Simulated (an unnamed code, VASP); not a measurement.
**One calculation of MgSe, two programs**

The input POSCAR:

```
MgSe
1.0
    4.2811155441      0.0000000000      0.0000000000
   -2.1405577721      3.7075548177      0.0000000000
    0.0000000000      0.0000000000     24.6000000000
Mg Se
1 1
Direct
    0.3333333333      0.6666666667      0.3333333333
    0.6666666667      0.3333333333      0.3333333333
```

File INCAR.step1:

```
ALGO = Normal
DIPOL = 0.5 0.5 0.333
EDIFF = 1E-5
ENCUT = 520
GGA = PE
IDIPOL = 3
ISIF = 2
ISMEAR = 0
LASPH = T
LCHARG = F
LDIPOL = T
LREAL = F
LWAVE = T
NBANDS = 11
NELM = 100
PREC = Accurate
SIGMA = 0.01
```

The input INCAR.step2:

```
ALGO = Normal
DIPOL = 0.5 0.5 0.333
EDIFF = 1E-6
ENCUT = 520
GGA = PE
HFSCREEN = 0.2079
IDIPOL = 3
ISIF = 2
ISMEAR = 0
ISTART = 1
LASPH = T
LCHARG = F
LDIPOL = T
LHFCALC = T
LREAL = F
LWAVE = F
NBANDS = 11
NELM = 100
PREC = Accurate
PRECFOCK = Normal
SIGMA = 0.01
```

Contents of KPOINTS:

```
k-points
0
Gamma
  6 6 1
```

Input for the unnamed code:

```yaml
crystal:
  lattice:
    - [4.2811155441, 0.0, 0.0]
    - [-2.1405577721, 3.7075548177, 0.0]
    - [0.0, 0.0, 24.6]
  atoms:
    - { symbol: Mg, position: [0.3333333333, 0.6666666667, 0.3333333333] }
    - { symbol: Se, position: [0.6666666667, 0.3333333333, 0.3333333333] }
  periodic: [true, true, false]
kpoints:
  mp_grid: { grid: [6, 6, 1] }
hamiltonian:
  xc: hse06
scf:
  occupations: { method: fixed }
  n_extra_bands: 4
output:
  forces: true
  stress: true
  eigenvalues: true
```

The cell was built by a generator and needn't be a form met in nature.

Alike in both runs: task single point; functional HSE06; k mesh 6 × 6 × 1; no spin polarisation.

|  | VASP | unnamed code |
| --- | --- | --- |
| version | VASP 6.6.1 | unnamed code |
| potentials or method | VASP PAW PBE potentials, release 64 (Mg, Se) | plane waves, PAW |
| plane-wave cutoff (eV) | 520 | 420 |
| occupations | gaussian, width 0.01 eV | fixed |
| valence electrons in the cell | 8 | 26 |

```csv
,VASP,unnamed code,unnamed code less VASP
gap on the k mesh at the Fermi level (eV),3.80,3.81,+0.014
```

The two sets of potentials don't hold the same shells in valence. The unnamed code warned: «stress_exchange_threshold_loose».

Run times:

- unnamed code: 85 s of wall time on 4 threads of an Arm Neoverse N1, started by `dft run input.yaml --threads 4 --pin off --max-ram 4608MiB --backend cpu --events-out ev --progress --plain --runs-dir out`.

Each run was timed once on a shared host, so it is rough. A run may also have computed things that aren't shown. The unnamed code was a development build.
